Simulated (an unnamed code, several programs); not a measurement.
GaBSb2 as one 4-atom ordering (R3m) on the zincblende lattice, relaxed with PBE in the unnamed code (plane waves, PAW): the symmetry is R3m (No. 160, trigonal); a = 4.049 Å, c = 20.197 Å in the conventional setting, 23.89 Å³ an atom. Around B lie 4 Sb at 2.29–2.44 Å; around Ga lie 4 Sb at 2.58–2.66 Å; around Sb lie 3 B at 2.44 Å and 1 Ga at 2.66 Å; around Sb lie 1 B at 2.29 Å and 3 Ga at 2.58 Å. The cell was then scaled with its shape and fractional coordinates held, which makes it stiffer than a relaxed compression. No spin polarisation. The prototype was imposed, so other structures may be more stable.

```tsv
V (Å³/atom)	E (meV/atom)
22.458	19.83
23.892	0.00
24.608	3.60
25.325	14.45
```

Question: Pass a cubic E = c₀ + c₁u + c₂u² + c₃u³, with u = V − 24.071 Å³, through these points.

Answer: c₀ = 0.15, c₁ = +2.292, c₂ = 8.018, c₃ = -0.5996 (meV and Å³).

Question: Where is the minimum, and what bulk modulus follows?

Answer: dE/du = 0 at u = -0.141, so V₀ = 23.93 Å³. B = V₀ d²E/dV² = 23.93 × (2c₂ + 6c₃u) = 23.93 × 16.542 = 396 meV/Å³, and 1 meV/Å³ is 0.16022 GPa: 63 GPa. A third-order Birch-Murnaghan fit to all five points gives 23.93 Å³ and 63 GPa.

Question: Predict the energy and the pressure at the withheld volume, 23.175 Å³.

Answer: With u = -0.896: E ≈ 4.96 meV and P = −dE/dV ≈ +2.17 GPa. The run gives 4.92 meV and, from its stress, +2.16 GPa.

Run times: 5 of the runs behind this (PBE single point; inputs of 4 atoms) took 7.1 to 7.3 s of wall time each (median 7.2 s), on 2 threads of Arm Neoverse N1. Launch command: `dft run input.yaml --threads 2 --pin off --max-ram 2764MiB --backend cpu --events-out ev --progress --plain --runs-dir out`. The hosts were shared with other jobs. The unnamed code was a development build.
